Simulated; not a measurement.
Method: DFT PBE, scalar-relativistic, plane waves, PAW. Several structures of Hf3F were relaxed, and the powder pattern of one of them was computed from 10° to 70° in 2θ (λ = 1.5406 Å; lines under 1 % are left out).

Cu Kα1 powder pattern (kinematic, no thermal factors).
2θ (°) (relative intensity): 20.57 (24), 29.25 (21), 36.02 (100), 41.84 (50), 47.05 (12), 51.86 (9), 60.65 (34), 64.76 (6), 68.74 (4)

Task: Which structure gives it?
1. Space group Fm-3m (No. 225), cubic, a = 6.836 Å. Around Hf on a site of symmetry -43m lie 4 F at 2.96 Å, 4 Hf at 2.96 Å and 6 Hf at 3.42 Å; around Hf on a site of symmetry m-3m lie 8 Hf at 2.96 Å and 6 F at 3.42 Å; around F lie 8 Hf at 2.96 Å and 6 Hf at 3.42 Å.
2. Space group Pm-3m (No. 221), cubic, a = 4.315 Å. Hf has 4 F at 3.05 Å and 8 Hf at 3.05 Å; around F lie 12 Hf at 3.05 Å.
3. Space group P6/mmm (No. 191), hexagonal, a = 4.971 Å, c = 4.070 Å. Around Hf on a site of symmetry 6/mmm lie 2 F at 2.04 Å, 12 Hf at 3.52 Å and 2 Hf at 4.07 Å; Hf on a site of symmetry -6m2 is surrounded by 3 F at 2.87 Å, 3 Hf at 2.87 Å and 6 Hf at 3.52 Å; around F lie 2 Hf at 2.04 Å and 6 Hf at 2.87 Å.

Result: 2. Its strongest line, at 2θ = 36.02°, has d = λ/(2 sin θ) = 2.491 Å and is the (1 1 1) reflection of the conventional Pm-3m cell with a = 4.315 Å. The others have their strongest lines at 37.2° (1); 30.2° (3).

The cells needn't be stable.
